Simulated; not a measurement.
Method: DFT PBE, scalar-relativistic, plane waves, PAW. All cells share a 420 eV cutoff and Γ-centred k meshes spaced at most about 0.3 Å⁻¹ (2π included). No spin polarisation.

All energies are static (0 K, no zero-point motion).

Two relaxed structures of Cd₄SeS₃:

A.

Space group P-4m2 (No. 115). a = 4.240 Å, b = 4.240 Å, c = 11.977 Å, α = 90.00°, β = 90.00°, γ = 90.00°
```
atom  site  symmetry       x       y       z
  Cd    2g      2mm.  0.5000  0.0000  0.8656
  Cd    2g      2mm.  0.5000  0.0000  0.3783
  Se    1a      -4m2  0.0000  0.0000  0.0000
   S    2f      2mm.  0.5000  0.5000  0.7435
   S    1d      -4m2  0.0000  0.0000  0.5000
```

B.

Space group P6_3mc (No. 186). a = 8.483 Å, b = 8.483 Å, c = 6.911 Å, α = 90.00°, β = 90.00°, γ = 120.00°
```json
{"atom": "Cd", "site": "6c", "symmetry": ".m.", "x": "0.1625", "y": "0.8375", "z": "0.3712"}
{"atom": "Cd", "site": "2b", "symmetry": "3m.", "x": "0.3333", "y": "0.6667", "z": "0.8886"}
{"atom": "Se", "site": "2b", "symmetry": "3m.", "x": "0.3333", "y": "0.6667", "z": "0.5007"}
{"atom": "S", "site": "6c", "symmetry": ".m.", "x": "0.1657", "y": "0.8343", "z": "0.9990"}
```

Problem. Which is lower in energy, and by how much?

Solution. They are level within the accuracy (2 meV/atom apart, with B the lower in these runs). A has Se and S ordered on zinc blende sites, space group P-4m2 (No. 115), 26.9 Å³/atom and a gap of 0.84 eV on its mesh; B has Se and S ordered on wurtzite sites, space group P6_3mc (No. 186), 26.9 Å³/atom and a gap of 0.95 eV. Counting S or Se atoms around Cd (for each partner element, those within 1.25 times its shortest distance or 1.15 times the sum of covalent radii, where it is the nearest in units of that sum or under 1.3), A and B both have Cd 4. Both come from invented guesses. Shaken at random and relaxed again, A came back. Checks on A: phonons real on a 2×2×1 q mesh, imaginary between its points (to 17i cm⁻¹, which can come from the interpolation).

Kohn–Sham gaps at this level usually fall short of measured ones. Cells without such a test can be saddle points.
